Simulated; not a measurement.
**Polymorphs of MgCd2O3**

Level of theory: DFT PBE, scalar-relativistic, plane waves, PAW. All cells share a 420 eV cutoff and Γ-centred k meshes spaced at most about 0.3 Å⁻¹ (about 0.25 or finer for metals, 2π included). No spin polarisation.

Formation energies are uncorrected and refer to the elements' standard structures at the same level (O₂ as a molecule).

These are static total energies at zero pressure. Only the structures computed here compete, so a lower one can exist. For metals, differences of a few meV/atom aren't resolved. Kohn–Sham gaps at this level usually fall short of measured ones. The zero gap of P4/nmm may come from the functional, which often closes small gaps.

Invented guesses were relaxed alike, and ends that match in structure were merged. ΔE counts from the first row. Coordination counts O atoms around Cd and Mg (those within 1.25 times the shortest such distance or 1.15 times the sum of covalent radii, 1.27 where that leaves under three; the shortest distance is added where it exceeds 1.18 times the sum of covalent radii). The ends were matched against large subsets of the Crystallography Open Database and the Materials Project, so a missing match doesn't prove that a structure is unreported.

```tsv
#	reached from	type and space group	atoms	Å³/atom	coordination	ΔE (meV/atom)	gap on mesh (eV)	in databases	checks
1	a cell proposed by chemical analogy	Cmc2_1 (No. 36)	12	15.1	Mg 4, Cd 4	0	0.85	no match	-
2	Mg and Cd ordered on rock salt sites	P-3m1 (No. 164)	6	12.2	Mg 6, Cd 6	24	0.60	no match	no imaginary mode at Γ (other wave vectors untested)
3	a cell proposed by chemical analogy	Immm (No. 71)	6	12.3	Mg 6, Cd 6	40	0.35	no match	-
4	a cell proposed by chemical analogy	P4/nmm (No. 129)	12	12.4	Mg 6, Cd 6	42	0.00	no match	-
5	Mg and Cd ordered on rock salt sites	I4/mmm (No. 139)	6	12.5	Mg 6, Cd 6	62	0.30	no match	-
6	PrAl3Ni2 type (P6/mmm)	P6/mmm (No. 191)	6	15.2	Mg 12 from 3.3 Å, Cd 6	1046	0.00	no match	-
```

The lowest: Space group Cmc2_1 (No. 36), orthorhombic, a = 10.638 Å, b = 6.132 Å, c = 5.561 Å. Around Mg lie 4 O at 1.99 Å; Cd is surrounded by 4 O at 2.22–2.25 Å; O on a site of symmetry 1 has 1 Mg at 1.99 Å and 3 Cd at 2.22–2.25 Å; around O on a site of symmetry m lie 2 Mg at 1.99 Å and 2 Cd at 2.22 Å. Its energy over the elements is −1.545 eV/atom. It lies below the elements, which doesn't yet make it stable against other compounds or structures. An observed structure of this formula, if there is one, may be missing.

```cif
data_structure
_symmetry_space_group_name_H-M 'P 1'
_symmetry_Int_Tables_number 1
_cell_length_a 6.1392
_cell_length_b 6.1392
_cell_length_c 5.5610
_cell_angle_alpha 90.000
_cell_angle_beta 90.000
_cell_angle_gamma 59.921
_cell_volume 181.36
loop_
_atom_site_label
_atom_site_type_symbol
_atom_site_fract_x
_atom_site_fract_y
_atom_site_fract_z
_atom_site_occupancy
Mg1 Mg 0.83909 0.16091 0.50419 1
Mg2 Mg 0.16091 0.83909 0.00419 1
Cd1 Cd 0.50965 0.16487 0.99621 1
Cd2 Cd 0.83513 0.49035 0.99621 1
Cd3 Cd 0.49035 0.83513 0.49621 1
Cd4 Cd 0.16487 0.50965 0.49621 1
O1 O 0.52549 0.16752 0.40100 1
O2 O 0.83248 0.47451 0.40100 1
O3 O 0.86349 0.13651 0.86140 1
O4 O 0.16752 0.52549 0.90100 1
O5 O 0.47451 0.83248 0.90100 1
O6 O 0.13651 0.86349 0.36140 1
```

The second: Space group P-3m1 (No. 164), trigonal, a = 3.239 Å, c = 8.090 Å. Around Mg lie 6 O at 2.19 Å; around Cd lie 6 O at 2.35–2.38 Å; O on a site of symmetry 3m has 3 Mg at 2.19 Å and 3 Cd at 2.38 Å; O on a site of symmetry -3m has 6 Cd at 2.35 Å. Counting O atoms around Cd and Mg, the first has Mg 4, Cd 4 and the second has Mg 6, Cd 6. Shaken at random and relaxed again, row 2 came back. Cells without such a test can be saddle points. Some candidate types were left out of the draw beforehand, so a known form may be missing.
